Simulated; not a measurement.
Theory: DFT PBE, scalar-relativistic, plane waves, PAW. Cutoff 420 eV, Γ-centred meshes of about 0.25 Å⁻¹ or finer for metals and 0.3 Å⁻¹ for insulators (2π included), Gaussian smearing. No spin polarisation.

Temperature and zero-point effects are left out.

Compare these two cells of Ga2As3, each relaxed at this level.

A.

```cif
data_structure
_symmetry_space_group_name_H-M 'P-3m1'
_symmetry_Int_Tables_number 164
_cell_length_a 4.0867
_cell_length_b 4.0867
_cell_length_c 16.6829
_cell_angle_alpha 90.000
_cell_angle_beta 90.000
_cell_angle_gamma 120.000
_cell_volume 241.30
loop_
_atom_site_label
_atom_site_type_symbol
_atom_site_symmetry_multiplicity
_atom_site_Wyckoff_symbol
_atom_site_fract_x
_atom_site_fract_y
_atom_site_fract_z
_atom_site_occupancy
Ga1 Ga 2 d 0.66667 0.33333 0.82058 1
Ga2 Ga 2 c 0.00000 0.00000 0.62084 1
As1 As 2 c 0.00000 0.00000 0.77368 1
As2 As 2 d 0.66667 0.33333 0.97450 1
As3 As 2 d 0.66667 0.33333 0.42925 1
```

B.

```cif
data_structure
_symmetry_space_group_name_H-M 'R-3m:H'
_symmetry_Int_Tables_number 166
_cell_length_a 3.8528
_cell_length_b 3.8528
_cell_length_c 24.2319
_cell_angle_alpha 90.000
_cell_angle_beta 90.000
_cell_angle_gamma 120.000
_cell_volume 311.51
loop_
_atom_site_label
_atom_site_type_symbol
_atom_site_symmetry_multiplicity
_atom_site_Wyckoff_symbol
_atom_site_fract_x
_atom_site_fract_y
_atom_site_fract_z
_atom_site_occupancy
Ga1 Ga 6 c 0.66667 0.33333 0.72564 1
As1 As 6 c 0.00000 0.00000 0.80521 1
As2 As 3 a 0.00000 0.00000 0.00000 1
```

Question: Which would you expect to be lower, and how large is the difference?

Answer: A is lower, by 80 meV/atom. A has space group P-3m1 (No. 164), 24.1 Å³/atom and no gap on its mesh; B has the tetradymite type, space group R-3m (No. 166), 20.8 Å³/atom and no gap. Counting As atoms around Ga (those within 1.25 times the shortest such distance or 1.15 times the sum of covalent radii, 1.27 where that leaves under three; a plus sign parts nearer from farther groups), A has Ga 4 and B has Ga 3+3. A and B both hold As–As nets. In A, Ga on its first site is surrounded by 4 As at 2.49–2.57 Å; Ga on its second site has 4 As at 2.50–2.55 Å; As on its first site is surrounded by 4 Ga at 2.49–2.55 Å; 2 more sites not described. In B, Ga is surrounded by 3 As at 2.64 Å and 3 As at 2.94 Å; As on a site of symmetry 3m has 3 As at 2.61 Å and 3 Ga at 2.94 Å; around As on a site of symmetry -3m lie 6 Ga at 2.64 Å. Both come from trial cells of a structure search, whose lowest cell (P3m1, 23.4 Å³/atom) lies 119 meV/atom below the lower of the two.

Weakly bound directions are ill-defined at this level, which has no dispersion term (P-3m1), and this can change margins and order among such cells. In R-3m an odd number of electrons in the primitive cell allows no gap without spin; a larger cell or a magnetic state could open one. Cells relaxed within their symmetry can be saddle points. Some candidate types were left out of the draw beforehand, so a known form may be missing.

Cost: 3 of the runs behind this (PBE cell relaxation; inputs of 5 to 10 atoms) took 2.6 to 5.2 min of wall time each, on one thread of Intel Xeon 6975P-C (Granite Rapids). Launch command: `dft run input.yaml --threads 1 --pin off --max-ram 2560MiB --backend cpu --events-out ev --progress --plain --runs-dir out`. The hosts were shared with other jobs. The program was a development build.
